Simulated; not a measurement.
input.yaml

```yaml
crystal:
  lattice:
    - [2.1521710932, -3.6361663082, 0.0]
    - [2.1521710932, 3.6361663082, 0.0]
    - [0.0, 0.0, 4.2881972881]
  atoms:
    - { symbol: Ga, position: [0.8444098679, 0.1555901321, 0.0845715463] }
    - { symbol: Ga, position: [0.6555901321, 0.3444098679, 0.5845715463] }
    - { symbol: Ga, position: [0.1555901321, 0.8444098679, 0.9154284537] }
    - { symbol: Ga, position: [0.3444098679, 0.6555901321, 0.4154284537] }
hamiltonian:
  xc: pbesol
  pseudopotentials:
    kind: paw
    paw:
      Ga: "pseudopotentials/Ga.paw"
basis:
  ecutwfc: 420
  fft_grid_basis: typed
kpoints:
  mp_grid: { grid: [11, 11, 9], shift: [0, 0, 0] }
magnetization:
  spin_polarized: false
scf:
  occupations: { method: fermi_dirac, width: 0.1 }
output:
  stress: true
```

Terminal output

```
Warning: the record states the generating functional pbe (its physics header spells it `PBE`), which answers neither for hamiltonian.xc's functional nor for the pbesol family's — results may be inconsistent (PPs are generated against a specific XC)
Engine: dft, aarch64-unknown-linux-gnu
Pseudopotentials: kind: paw
Pseudopotential: Ga, paw, valence charge 13, recommended cutoff 420 eV (normal) 
Functional definition: PBEsol
  exchange = pbesol_x
  correlation = pbesol_c
Crystal: 4 atoms, lattice volume = 67.116 Å³
Basis set: ecut = 420 eV, 1293 PW (Γ)
Bands: 30, of which v1, the nominal top of the filled ones, is band 26 counted from 1 (25 counted from 0)
Symmetry: 8 space group operations
Space group: Cmce (ITA 64), of the structure as read, at distance tolerance 4.1e-5 Å
k-points: 180 of 1089
Non-local potential: Ga, projectors of the file, l = 0: 2, l = 1: 2, l = 2: 3, l = 3: 1
PAW form: soft (Blöchl's): semilocal exchange-correlation on the pseudo side does not see the compensation charge
PAW frozen core: Ga, regenerated for the run's functional, and the local potential with it (the file was generated under x = pbe(κ = 0.804, μ = 0.2195149727645171), c = pbe(β = 0.06672455060314922))
PAW one-centre angular grid: Ga, 590 points (default); XC on 64 Gauss nodes
Initial density: superposition of atomic densities (neutral atoms: chi_scale 0, normalization atom), corrected by the library's trained network
Initial wavefunctions: pseudopotential atomic-orbital guess
Functional: x = pbesol(κ = 0.804, μ = 0.12345679012345678), c = pbesol(β = 0.046)
SCF iter   1: F=—  HF=-14972.551328 eV  |F-HF|=—  |Δ(HF+E_count)|=         —  Δρ=3.21e-3  dr2=4.95e-3  ethr=1.77e-3  ⟨swp⟩=5.3  Hψ=19406  notcnv=0
SCF iter   2: F=—  HF=-14972.549131 eV  |F-HF|=—  |Δ(HF+E_count)|=   2.20e-3  Δρ=9.52e-4  dr2=8.42e-4  ethr=9.52e-6  ⟨swp⟩=2.0  Hψ=11393  notcnv=0
SCF iter   3: F=—  HF=-14972.548952 eV  |F-HF|=—  |Δ(HF+E_count)|=   1.78e-4  Δρ=7.55e-4  dr2=5.34e-4  ethr=1.62e-6  ⟨swp⟩=2.0  Hψ=9624  notcnv=0
SCF iter   4: F=—  HF=-14972.548817 eV  |F-HF|=—  |Δ(HF+E_count)|=   1.35e-4  Δρ=1.66e-4  dr2=3.54e-5  ethr=1.03e-6  ⟨swp⟩=3.0  Hψ=9866  notcnv=0
SCF iter   5: F=—  HF=-14972.548814 eV  |F-HF|=—  |Δ(HF+E_count)|=   3.47e-6  Δρ=3.30e-5  dr2=8.64e-7  ethr=6.80e-8  ⟨swp⟩=2.3  Hψ=7747  notcnv=0
SCF iter   6: F=—  HF=-14972.548814 eV  |F-HF|=—  |Δ(HF+E_count)|=   3.77e-7  Δρ=1.22e-5  dr2=1.14e-7  ethr=1.92e-10  ⟨swp⟩=4.4  Hψ=20488  notcnv=0
SCF iter   7: F=-14972.548814 eV  HF=-14972.548814 eV  |F-HF|=1.42e-9  |Δ(HF+E_count)|=   1.12e-8  Δρ=2.38e-6  dr2=3.10e-9  ethr=1.92e-10  ⟨swp⟩=4.0  Hψ=19814  notcnv=0
SCF 1 converged in 7 iterations: F = -14972.548814 eV  dr2 = 3.10e-9
SCF converged after 7 iterations
Free energy (F): -14972.548814 eV
Harris-Foulkes:  -14972.548814 eV  (|F-HF|=1.42e-9)
Internal energy: -14972.523173 eV  (E = F + TS)
E sigma→0 (E₀):  -14972.535994 eV
Entropy (-TS):   -0.025641 eV (-6.410 meV/atom)
Fermi energy:    10.996851 eV
--- Per-component energies (eV) ---
  E_band       = -88.409139
  E_kinetic    = 469.696443
  E_local      = -7168.179957  (includes V_loc(G=0)·N_el)
  E_nonlocal   = 1694.682324
  E_hartree    = 3389.966117
  E_xc         = -280.097240
  E_vxc        = -239.903327  (∫ρ·V_xc dr)
  E_paw        = -7786.154980  (= ΣΔE_a)
  E_vpaw       = -1624.636906  (= ΣTr[D̂ρ^β])
  E_aug_tail   = -0.000483  (compensation charges beyond the density's cutoff)
  E_ewald      = -5295.887308
  E_core_change = 3.451911  (= ΣΔE_core)
  E_smearing   = -0.025641  (= −TS)
  E_closure    = 0.000000  (closes the sum)
  Σ components = -14972.548814   (vs F -14972.548814, Δ=0.00e0)
--- Stress (GPa, compression-positive) ---
       10.037145       0.000000      -0.000000
        0.000000      11.499699       0.000000
       -0.000000       0.000000      10.927221
  P = ⅓ Tr σ = 10.8214 GPa (108.214 kbar)
```

Timing: a run of the PBEsol equation of state behind this (4 atoms in its input) took 4.7 s on 4 threads (processor not recorded). The program was a development build.
